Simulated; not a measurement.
Level of theory: DFT PBE, scalar-relativistic, plane waves, PAW. All cells share a 420 eV cutoff and Γ-centred k meshes spaced at most about 0.3 Å⁻¹ (about 0.25 or finer for metals, 2π included). No spin polarisation.

Each guess is relaxed in cell and atoms at zero pressure, on a coarse mesh first where it starts far from rest and then on a converged one. The steps can't lower the symmetry of the start, but it can rise. Energies are static (0 K, no zero-point motion).

Two unrelaxed guesses for GaP₄:

A.

```
CELL_PARAMETERS angstrom
-2.86437 2.86437 2.86437
2.86437 -2.86437 2.86437
2.86437 2.86437 -2.86437
ATOMIC_POSITIONS crystal
Ga 0.00000 0.00000 0.00000
P 0.50000 0.50000 0.50000
P 0.50000 0.00000 0.00000
P 0.00000 0.00000 0.50000
P 0.00000 0.50000 0.00000
```

B.

```
CELL_PARAMETERS angstrom
4.83206 0.00000 0.00000
0.00000 4.83206 0.00000
0.00000 0.00000 4.31126
ATOMIC_POSITIONS crystal
Ga 0.00000 0.00000 0.00000
P 0.79355 0.50000 0.00000
P 0.20645 0.50000 0.00000
P 0.50000 0.79355 0.00000
P 0.50000 0.20645 0.00000
```

Question: Do they relax into the same structure? If not, which is lower?

Answer: No. B ends lower, by 0.45 eV/atom. A: Im-3m at 18.8 Å³/atom → Im-3m at 18.6 Å³/atom; B: P4/mmm at 20.1 Å³/atom → P4/mmm at 16.5 Å³/atom. Counting P atoms around Ga (those within 1.25 times the shortest such distance or 1.15 times the sum of covalent radii; the shortest distance is added where it is long for a bond), the end of A has Ga 8 and the end of B has Ga 8 from 3.1 Å. The end of B holds P–P bonds in all directions (shortest 2.37 Å); in the end of A the shortest P–P distance is 2.85 Å. End of A. Conventional cell: a = 5.705 Å. Ga has 8 P at 2.47 Å; P is surrounded by 2 Ga at 2.47 Å and 6 P at 2.85 Å. End of B. Conventional cell: a = 5.781 Å, c = 2.475 Å. Ga is surrounded by 2 Ga at 2.48 Å and 8 P at 3.12 Å; around P lie 5 P at 2.37–2.48 Å and 2 Ga at 3.12 Å.

Ends held by symmetry can be saddle points. Neither end is the lowest form computed: that has space group Cmmm (No. 65) and lies 40 meV/atom below the better end. Even the lowest of the cells shown lies +0.24 eV/atom against the elements. In P4/mmm, Im-3m an odd number of electrons in the primitive cell allows no gap without spin; a larger cell or a magnetic state could open one. Some candidate types were left out of the draw beforehand, so a known form may be missing.
